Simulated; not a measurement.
Write the native input for the program that does the following.

```yaml
Task: relaxation of cell and atoms
Functional: revPBE
Dispersion: D3(BJ)
Potentials_or_basis: built-in PAW
Cutoff: "420 eV (not typed: the program's choice for these potentials)"
k_mesh: 10 × 10 × 5
Occupations: fermi-dirac, width 0.05 eV
Spin: no spin polarisation
```

ZrAs:

```
CELL_PARAMETERS angstrom
2.94855 0.00000 0.00000
-1.47428 2.55352 0.00000
0.00000 0.00000 5.81008
ATOMIC_POSITIONS crystal
Zr 0.00000 0.00000 0.38863
As 0.00000 0.00000 0.98608
```

The cell was built by a generator and needn't be a form met in nature.

The input as run:

input.yaml

```yaml
crystal:
  lattice:
    - [2.9485508, 0.0, 0.0]
    - [-1.4742754, 2.5535199, 0.0]
    - [0.0, 0.0, 5.81008227]
  atoms:
    - { symbol: Zr, position: [0.0, 0.0, 0.38862889] }
    - { symbol: As, position: [0.0, 0.0, 0.98608461] }
hamiltonian:
  xc: revpbe
  pseudopotentials: { kind: paw }
  dispersion: d3bj
kpoints:
  mp_grid: { grid: [10, 10, 5] }
scf:
  occupations: { method: fermi_dirac, width: 0.05 }
output:
  forces: true
  stress: true
  eigenvalues: true
relax:
  f_tol: 0.01
  max_steps: 40
  cell: { stress_tol: 0.05 }
```

Potentials or basis: built-in PAW.

The run is started by

```bash
$ dft run input.yaml --threads 2 --pin off --max-ram 5632MiB --backend cpu --events-out ev --progress --plain --runs-dir out
```

Results of the run:

| Property | Result |
| --- | --- |
| Relaxed volume | 21.12 Å³/atom |
| Relaxed cell | a = 3.026 Å, b = 3.026 Å, c = 5.325 Å, α = 90.00°, β = 90.00°, γ = 120.00° |
| Space group after relaxing (to 0.05 Å) | P6/mmm (No. 191) |
| Energy gained by relaxing | 626.6 meV/atom |
| Ionic steps | 7 |
| Pressure after relaxing | 0.0 GPa |
| Band gap on the k mesh | none (metal or under the smearing width) |

Caveat: the plane-wave basis is chosen anew once the cell has moved, so the energies of steps on either side of that aren't comparable; the PAW data sets come from PBE, with cores solved anew for the run's functional, which leaves a small shift of forces and pressure.

It took 14 s on 2 threads of Arm Neoverse V2 (shared host), peak memory 0.36 GiB.
